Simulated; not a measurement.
Level of theory: DFT PBE, scalar-relativistic, plane waves, PAW. All cells share a 420 eV cutoff and Γ-centred k meshes spaced at most about 0.3 Å⁻¹ (about 0.25 or finer for metals, 2π included). No spin polarisation.

Each guess is relaxed in cell and atoms at zero pressure, on a coarse mesh first where it starts far from rest and then on a converged one. The steps can't lower the symmetry of the start, but it can rise. Energies are static (0 K, no zero-point motion).

Two unrelaxed guesses for AlGa₃Sb₂:

A.

Space group P6/mmm (No. 191). a = 4.824 Å, b = 4.824 Å, c = 8.040 Å, α = 90.00°, β = 90.00°, γ = 120.00°
| atom | site | symmetry | x | y | z |
| --- | --- | --- | --- | --- | --- |
| Al | 1b | 6/mmm | 0.0000 | 0.0000 | 0.5000 |
| Ga | 3g | mmm | 0.5000 | 0.0000 | 0.5000 |
| Sb | 2e | 6mm | 0.0000 | 0.0000 | 0.8324 |

B.

Space group R-3m:H (No. 166). a = 5.872 Å, b = 5.872 Å, c = 12.433 Å, α = 90.00°, β = 90.00°, γ = 120.00°
```tsv
atom	site	symmetry	x	y	z
Al	3a	-3m	0.0000	0.0000	0.0000
Ga	9d	.2/m	0.1667	0.3333	0.8333
Sb	6c	3m	0.3333	0.6667	0.2956
```

Question: Which guess leads to the lower structure, and by how much?

Answer: B ends lower, by 300 meV/atom. A: P6/mmm at 27.0 Å³/atom → P6/mmm at 35.2 Å³/atom; B: R-3m at 20.6 Å³/atom → R-3m at 22.0 Å³/atom. Counting Sb atoms around Al and Ga (those within 1.25 times the shortest such distance or 1.15 times the sum of covalent radii, 1.27 where that leaves under three; the shortest distance is added where it exceeds 1.18 times the sum of covalent radii), the end of A has Al 2, Ga 4 from 3.8 Å and the end of B has Al 6 from 3.5 Å, Ga 6 from 3.2 Å. The end of A holds Sb–Sb pairs (shortest 2.67 Å); in the end of B the shortest Sb–Sb distance is 3.20 Å, near bonding range too. End of A. Conventional cell: a = 5.520 Å, c = 8.008 Å. Around Al lie 2 Sb at 2.67 Å and 6 Ga at 2.76 Å; Ga is surrounded by 4 Ga at 2.76 Å and 2 Al at 2.76 Å; around Sb lie 1 Sb at 2.67 Å and 1 Al at 2.67 Å. End of B. Conventional cell: a = 5.967 Å, c = 12.816 Å. Al is surrounded by 6 Ga at 2.74 Å and 6 Sb at 3.49 Å; around Ga lie 2 Al at 2.74 Å, 4 Ga at 2.98 Å, 2 Sb at 3.18 Å and 4 Sb at 3.39 Å; Sb is surrounded by 3 Ga at 3.18 Å, 1 Sb at 3.20 Å, 6 Ga at 3.39 Å, 3 Al at 3.49 Å and 3 Sb at 3.61 Å.

Ends held by symmetry can be saddle points. Neither end is the lowest form computed: that has space group P3m1 (No. 156) and lies 119 meV/atom below the better end. Even the lowest of the cells shown lies +0.16 eV/atom against the elements. These runs have no spin–orbit coupling, which can matter for Sb. Some structure types and database cells were kept out of the candidates from the start, so a known form may be missing.
